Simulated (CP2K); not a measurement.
Settings test, CP2K on SiGe

Simulated with CP2K 2026.2. This is a test of settings. The cell was built from a prototype and was relaxed with r2SCAN in plane waves (unnamed code). Not every such cell is a known phase. All runs are without spin polarisation.

Space group Pmma (No. 51), orthorhombic; a = 3.925 Å, b = 3.931 Å, c = 5.537 Å in the conventional setting, 21.36 Å³ an atom. Si is surrounded by 2 Si at 2.37 Å and 2 Ge at 2.40 Å; Ge is surrounded by 2 Si at 2.40 Å and 2 Ge at 2.44 Å.

The base run uses PBE in the DZVP-MOLOPT-SR basis.

```
&GLOBAL
 PROJECT run
 RUN_TYPE ENERGY_FORCE
 PRINT_LEVEL LOW
&END GLOBAL
&FORCE_EVAL
 METHOD QS
 STRESS_TENSOR ANALYTICAL
 &DFT
  BASIS_SET_FILE_NAME BASIS_MOLOPT
  POTENTIAL_FILE_NAME GTH_POTENTIALS
  &QS
   EXTRAPOLATION USE_GUESS
  &END QS
  &MGRID
   CUTOFF 350
   REL_CUTOFF 50
  &END MGRID
  &XC
   &XC_FUNCTIONAL PBE
   &END XC_FUNCTIONAL
  &END XC
  &KPOINTS
   SCHEME MONKHORST-PACK 5 5 5
   SYMMETRY F
   FULL_GRID F
  &END KPOINTS
  &SCF
   ADDED_MOS 10
   EPS_SCF 1e-6
   MAX_SCF 80
   &DIAGONALIZATION
   &END DIAGONALIZATION
   &MIXING
    METHOD BROYDEN_MIXING
    ALPHA 0.3
   &END MIXING
   &SMEAR
    METHOD FERMI_DIRAC
    ELECTRONIC_TEMPERATURE [K] 232
   &END SMEAR
   &PRINT
    &ITERATION_INFO
    &END ITERATION_INFO
   &END PRINT
  &END SCF
  &PRINT
   &BAND_STRUCTURE
    FILE_NAME bands.bs
    ADDED_MOS 6
    &KPOINT_SET
     UNITS B_VECTOR
     SPECIAL_POINT 0.00000000 0.00000000 0.00000000
     NPOINTS 0
    &END KPOINT_SET
    &KPOINT_SET
     UNITS B_VECTOR
     SPECIAL_POINT 0.50000000 0.00000000 0.00000000
     NPOINTS 0
    &END KPOINT_SET
    &KPOINT_SET
     UNITS B_VECTOR
     SPECIAL_POINT 0.50000000 0.50000000 0.00000000
     NPOINTS 0
    &END KPOINT_SET
    &KPOINT_SET
     UNITS B_VECTOR
     SPECIAL_POINT 0.00000000 0.50000000 0.00000000
     NPOINTS 0
    &END KPOINT_SET
    &KPOINT_SET
     UNITS B_VECTOR
     SPECIAL_POINT 0.00000000 0.00000000 0.50000000
     NPOINTS 0
    &END KPOINT_SET
    &KPOINT_SET
     UNITS B_VECTOR
     SPECIAL_POINT 0.50000000 0.00000000 0.50000000
     NPOINTS 0
    &END KPOINT_SET
    &KPOINT_SET
     UNITS B_VECTOR
     SPECIAL_POINT 0.50000000 0.50000000 0.50000000
     NPOINTS 0
    &END KPOINT_SET
    &KPOINT_SET
     UNITS B_VECTOR
     SPECIAL_POINT 0.00000000 0.50000000 0.50000000
     NPOINTS 0
    &END KPOINT_SET
   &END BAND_STRUCTURE
  &END PRINT
 &END DFT
 &SUBSYS
  &CELL
   A 3.92528135 0.00000000 0.00000000
   B -0.00000000 3.93058862 0.00000000
   C 0.00000000 0.00000000 5.53685646
  &END CELL
  &COORD
   SCALED
   Si 0.75000000 -0.00000000 0.87998773
   Si 0.25000000 0.00000000 0.12001227
   Ge 0.25000000 0.50000000 0.36938368
   Ge 0.75000000 0.50000000 0.63061632
  &END COORD
  &KIND Si
   BASIS_SET DZVP-MOLOPT-SR-GTH
   POTENTIAL GTH-PBE
  &END KIND
  &KIND Ge
   BASIS_SET DZVP-MOLOPT-SR-GTH
   POTENTIAL GTH-PBE
  &END KIND
 &END SUBSYS
 &PRINT
  &STRESS_TENSOR
  &END STRESS_TENSOR
  &FORCES
  &END FORCES
 &END PRINT
&END FORCE_EVAL
```

Command: `cp2k.psmp -i run.inp`. It took 4.5 s on 2 threads of Arm Neoverse V2 (shared host), peak memory 0.23 GiB.

It converged with a gap of 0.39 eV and a pressure of 2.64 GPa (positive in compression). Pressures on CP2K's grid carry noise of some tenths of a GPa.

Each further run moved one setting: XC_FUNCTIONAL (functional, with the PBE potentials kept); REL_CUTOFF (grid cutoff relative to the Gaussians, in Ry); KPOINTS (Monkhorst-Pack mesh). Changes are from the base run, which isn't itself converged in every setting; energies of another Hamiltonian, functional, basis or charge aren't compared, and those at a high electronic temperature are mostly its entropy term. CP2K's gap is over the listed points.

```
                          setting  how it ended  gap change (eV)  energy change (meV/atom)  pressure change (GPa)  time (s)
             XC_FUNCTIONAL = PADE     converged            -0.15                         –                  -0.43       4.6
                  REL_CUTOFF = 30     converged             0.00                      -0.1                   0.00       4.2
                  KPOINTS = 3x3x3     converged             0.00                     111.9                   0.42       2.8
               XC_FUNCTIONAL = BP     converged             0.03                         –                   0.50       4.7
                  REL_CUTOFF = 80     converged             0.00                       0.0                   0.00       5.8
REL_CUTOFF = 10 (poor on purpose)     converged             0.00                     -18.5                   0.47       3.8
```

REL_CUTOFF = 30 changes nothing that matters here. REL_CUTOFF = 80 changes nothing that matters here.

The runs are scalar-relativistic, without spin-orbit coupling.
